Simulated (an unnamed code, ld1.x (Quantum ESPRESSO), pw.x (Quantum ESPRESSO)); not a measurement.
niobium: does the TM potential hold in the solid?

ld1.x (Quantum ESPRESSO) 7.5 input, shortened:

```
&input
   title='Nb', zed=41., rel=1, dft='PBE', iswitch=3,
   config='[Kr] 4d4 5s1 5p0'
 /
 &inputp
   pseudotype=2, tm=.true., lloc=-1, rcloc=2.60,
   nlcc=.true., new_core_ps=.true., rcore=1.05
 /
3
5S  1  0   1.00   0.00  2.45  2.45  0.0
5P  2  1   0.00   0.00  4.20  4.20  0.0
4D  3  2   4.00   0.00  2.20  2.20  0.0
 &test
   configts(1)='4d4 5s1 5p0'
 /
```

Atomic tests: cutoffs needed: 35 Ry and 40 Ry (the cutoffs (Ry, on a coarse ladder) from which the occupation-weighted sum of valence levels, in a spherical-Bessel basis at the reference potential, stays within 10 and 1 mRy of its value at 400 Ry); ghost test: ghost state, extra bound levels that the all-electron valence spectrum of the same l lacks: s at -1.23 eV; a true bound ghost makes a file unfit for plane-wave use (spherical-Bessel basis up to 400 Ry, 20 bohr box); configuration tests: 2 of 7 tests not solved or not reliable.

Crystal test: diamond Nb in pw.x 7.5, no spin, 8³ k-points, Fermi–Dirac smearing 0.01 Ry, cutoffs 50/200 Ry. The reference is all-electron LAPW (unnamed code) with the same functional, mesh and smearing; V0 and B0 come from Birch–Murnaghan fits to the pressures at five volumes. Errors are pseudo minus all-electron; Δ is the rms difference of the E(V) curves that follow from these fits, minima aligned, over ±6 % about the mean V0. Mesh and smearing are coarse, so the numbers serve the comparison and aren't converged zero-temperature values; the lattice is a test structure that the element need not adopt.

All-electron: a0 = 5.922 Å (V0 = 25.96 Å³/atom), B0 = 64.5 GPa.

Problem. How far does the potential miss the all-electron equation of state?

Solution. mean pressure error (GPa): -4.04. The pressure does not cross zero within the volumes sampled, so no fit is given. The largest radius (4.20 bohr) exceeds half the bond length (2.42 bohr), so the spheres overlap, which is one possible source of error among others. This is a poor potential for the solid. Note: ghost state, extra bound levels that the all-electron valence spectrum of the same l lacks: s at -1.23 eV. A true bound ghost makes a file unfit for plane-wave use. Atomic configuration tests: 2 of 7 tests not solved or not reliable. The logarithmic derivative shows an extra or strongly shifted pseudo pole above the reference energy (s near -0.11 Ry, p near 1.41 Ry).

```tsv
V (Å³/atom)	P all-electron (GPa)	P pseudo (GPa)
24.643	3.74	-1.35
25.291	1.78	-2.70
25.940	0.06	-3.91
26.588	-1.47	-4.99
27.237	-2.80	-5.95
```

Problem. At the middle volume, how do free energy and pressure move when the wave cutoff is lowered (ecutrho kept at four times it)?

Solution.

| cutoff (Ry) | shift of F (meV/atom) | shift of P (GPa) |
| --- | --- | --- |
| 22 | +1072.3 | -24.78 |
| 30 | +105.4 | -4.36 |
| 40 | +1.0 | -0.04 |

The run at the middle volume (29 k-points, 8 iterations) took about 10 s on one core of a shared host (Neoverse-V1, 32 threads, 247 GiB, load 41).
